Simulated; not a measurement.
## CaB6-type GdB6

Computed with an electronic-structure code (plane waves, PAW, 420 eV cutoff): PBE+U (U_eff = 6 eV on Gd 4f), scalar-relativistic, collinear spin, Γ-centred 6×6×6 mesh, 0.05 eV Gaussian smearing. The datasets are the program's generated set soft_2.

```
Gd B
1.0
     4.11017    0.00000    0.00000
     0.00000    4.11017    0.00000
     0.00000    0.00000    4.11017
Gd B
1 6
Cartesian
  0.0000 0.0000 0.0000
  0.8185 2.0551 2.0551
  3.2916 2.0551 2.0551
  2.0551 2.0551 0.8185
  2.0551 2.0551 3.2916
  2.0551 0.8185 2.0551
  2.0551 3.2916 2.0551
```

The start was a prototype's sites filled with these elements; the Crystallography Open Database holds the compound in this structure.

Magnetic state: ferromagnetic, site spin moments Gd 7.05 μB.

Task: Which orbitals carry the states at the Fermi level, and how many states are there?

Result: Within 0.1 eV of it: Gd 5d 46 %, B 2p 46 % (shares among the projected shells). The density of states at the Fermi level is about 0.82 states/eV per cell, averaged over 0.3 eV.

Density of states (tetrahedra, averaged over 0.5 eV; states/eV per cell of 7 atoms; energy in eV from the Fermi level; projections on Löwdin-orthogonalised atomic orbitals, summed over sites):

```
    E  total  B 2p  Gd 4f down  Gd 5d up  Gd 5d down  B 2s
-7.60    0.8   0.5         0.0       0.0         0.0   0.2
-7.10    1.1   0.8         0.0       0.0         0.0   0.2
-6.60    1.3   1.0         0.0       0.1         0.1   0.2
-6.10    2.3   1.8         0.0       0.1         0.1   0.3
-5.60    2.6   2.1         0.0       0.1         0.1   0.2
-5.10    2.5   2.1         0.0       0.1         0.1   0.2
-4.60    2.8   2.3         0.0       0.1         0.1   0.2
-4.10    2.7   2.3         0.0       0.1         0.1   0.1
-3.60    3.5   3.1         0.0       0.1         0.1   0.2
-3.10    3.0   2.8         0.0       0.1         0.1   0.1
-2.60    1.1   1.0         0.0       0.1         0.0   0.0
-2.10    0.7   0.6         0.0       0.1         0.0   0.0
-1.60    0.4   0.2         0.0       0.1         0.1   0.0
-1.10    0.4   0.2         0.0       0.1         0.1   0.0
-0.60    0.7   0.3         0.0       0.2         0.1   0.0
-0.10    0.8   0.4         0.0       0.2         0.2   0.0
 0.40    1.1   0.4         0.1       0.3         0.2   0.0
 0.90    1.9   0.7         0.3       0.5         0.2   0.1
 1.40    3.5   0.8         1.5       0.7         0.3   0.1
 1.90   14.2   0.7        11.1       1.6         0.5   0.2
 2.40    4.3   0.9         0.5       1.6         0.9   0.3
 2.90    4.2   0.9         0.1       1.1         1.4   0.3
 3.40    3.4   0.9         0.1       0.3         1.5   0.3
 3.90    3.3   1.1         0.0       0.6         0.7   0.3
 4.40    2.9   1.2         0.0       0.3         0.7   0.2
 4.90    2.7   1.2         0.0       0.2         0.6   0.1
 5.40    2.6   1.4         0.0       0.3         0.3   0.1
 5.90    2.5   1.3         0.0       0.1         0.4   0.2
```

For elements this heavy, spin–orbit coupling would shift levels and gaps; it isn't included here. The run wasn't fully tested for a lower electronic state. Site moments are of spin, integrated over atomic spheres. No antiparallel order was tried.

Timing: the run behind this (7 atoms in its input, 2 SCF iterations) took 18 s (wall time) on 4 threads of Arm Neoverse V1, with a peak memory of 0.62 GiB. Launch command: `dft run input.yaml --threads 4 --pin off --max-ram 8192MiB --backend cpu --events-out ev --progress --plain --runs-dir out`. The host was shared, and the program was a development build.
